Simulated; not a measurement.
Level of theory: DFT PBE, scalar-relativistic, plane waves, PAW. Cutoff 420 eV, Γ-centred 6×6×10 mesh (8-atom cell), Gaussian smearing of 0.10 eV, collinear spin.

Formation energies are uncorrected and count from the elements' standard states at the same level.

Task: Propose a candidate for an orthorhombic metal that holds Se and 2 more elements, with a formation energy near −0.88 eV/atom, a density near 4.69 g/cm³ and a net moment near 0.2 μB per atom, in a cell of 8 atoms. Its symmetry should be Cmmm (No. 65).

Result: Mg3NiSe4, space group Cmmm (No. 65). Mg on a site of symmetry 2/m has 6 Se at 2.71 Å; Mg on a site of symmetry mmm is surrounded by 6 Se at 2.76–2.80 Å; Ni has 6 Se at 2.61–2.65 Å; Se on a site of symmetry 2mm is surrounded by 2 Ni at 2.61 Å and 4 Mg at 2.71–2.80 Å; 1 more site not described.

```
CELL_PARAMETERS angstrom
3.82639 -5.41274 0.00000
3.82639 5.41274 0.00000
0.00000 0.00000 3.82473
ATOMIC_POSITIONS crystal
Mg 0.00000 0.50000 0.00000
Mg 0.50000 0.00000 0.00000
Mg 0.50000 0.50000 0.50000
Ni 0.00000 0.00000 0.50000
Se 0.76784 0.76784 0.00000
Se 0.75510 0.24490 0.50000
Se 0.23216 0.23216 0.00000
Se 0.24490 0.75510 0.50000
```

The volume per atom is 19.80 Å³ and the density is 4.69 g/cm³. The energy over the elements is −0.88 eV/atom and the gap on the 6×6×10 mesh of the 8-atom cell is 0 eV (a metal). The net moment per atom is 0.23 μB and the moment by site is Ni 1.2; Se 0.1 (×2) μB.

The cell was found from a structure generator's guess, not taken from experiment. Other answers may fit too; this one was computed.

No Hubbard U is applied to the 3d shell of Ni. The reference form of Se is held partly by dispersion forces, which this level lacks. The magnetic state reached may not be the lowest. A structure relaxed within its symmetry needn't be a true minimum. Another cell of Mg3NiSe4 relaxed alike, in P-3m1, lies 30 meV/atom lower, so this cell isn't the stable form at this level. Site moments count only spheres around the atoms; the net moment includes the space between them.

Wall times with 8 atoms in the input, where recorded: PBE single point, 71 s; PBE cell relaxation (3 runs), 6 to 9.9 min each. They ran on one thread of Intel Xeon at 2.7 GHz. Launch command: `dft run input.yaml --threads 1 --pin off --max-ram 2560MiB --backend cpu --events-out ev --progress --plain --runs-dir out`. This isn't a like-for-like benchmark. The hosts were shared, and the program was a development build.
